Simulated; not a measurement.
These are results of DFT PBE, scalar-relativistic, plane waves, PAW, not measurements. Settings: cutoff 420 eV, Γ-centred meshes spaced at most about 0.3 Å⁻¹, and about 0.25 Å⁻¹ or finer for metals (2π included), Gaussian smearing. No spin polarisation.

These are static total energies at zero pressure.

Question: Order these relaxed structures of Zr₂Te₃Pd₂ by energy, lowest first, with the energy over the lowest of them.
A.

Space group P2_1/m (No. 11). a = 7.808 Å, b = 3.988 Å, c = 10.638 Å, α = 90.00°, β = 95.34°, γ = 90.00°
```
atom  site  symmetry       x       y       z
  Zr    2e         m  0.9897  0.2500  0.1266
  Zr    2e         m  0.3401  0.7500  0.1554
  Te    2e         m  0.9231  0.2500  0.6729
  Te    2e         m  0.4507  0.7500  0.6909
  Te    2e         m  0.2798  0.2500  0.9510
  Pd    2e         m  0.1195  0.7500  0.5999
  Pd    2e         m  0.6076  0.2500  0.5651
```

B.

Space group P4/mmm (No. 123). a = 5.497 Å, b = 5.497 Å, c = 5.662 Å, α = 90.00°, β = 90.00°, γ = 90.00°
```json
{"atom": "Zr", "site": "2e", "symmetry": "mmm.", "x": "0.0000", "y": "0.5000", "z": "0.5000"}
{"atom": "Te", "site": "1d", "symmetry": "4/mmm", "x": "0.5000", "y": "0.5000", "z": "0.5000"}
{"atom": "Te", "site": "2f", "symmetry": "mmm.", "x": "0.0000", "y": "0.5000", "z": "0.0000"}
{"atom": "Pd", "site": "2g", "symmetry": "4mm", "x": "0.0000", "y": "0.0000", "z": "0.7423"}
```

Answer: A (0 meV/atom), B (111 meV/atom). Counting Te atoms around Pd and Zr (those within 1.25 times the shortest such distance or 1.15 times the sum of covalent radii; a plus sign parts nearer from farther groups; a slash parts the counts of unlike sites): A has Zr 5/5+1, Pd 4; B has Zr 4, Pd 4. Origin: A, invented, then shaken at random and relaxed again; B, invented.

Spin–orbit coupling, which can matter for Te, is left out. Cells relaxed within their symmetry can be saddle points. Some types were kept out of the candidates beforehand, so the set may lack a known form.
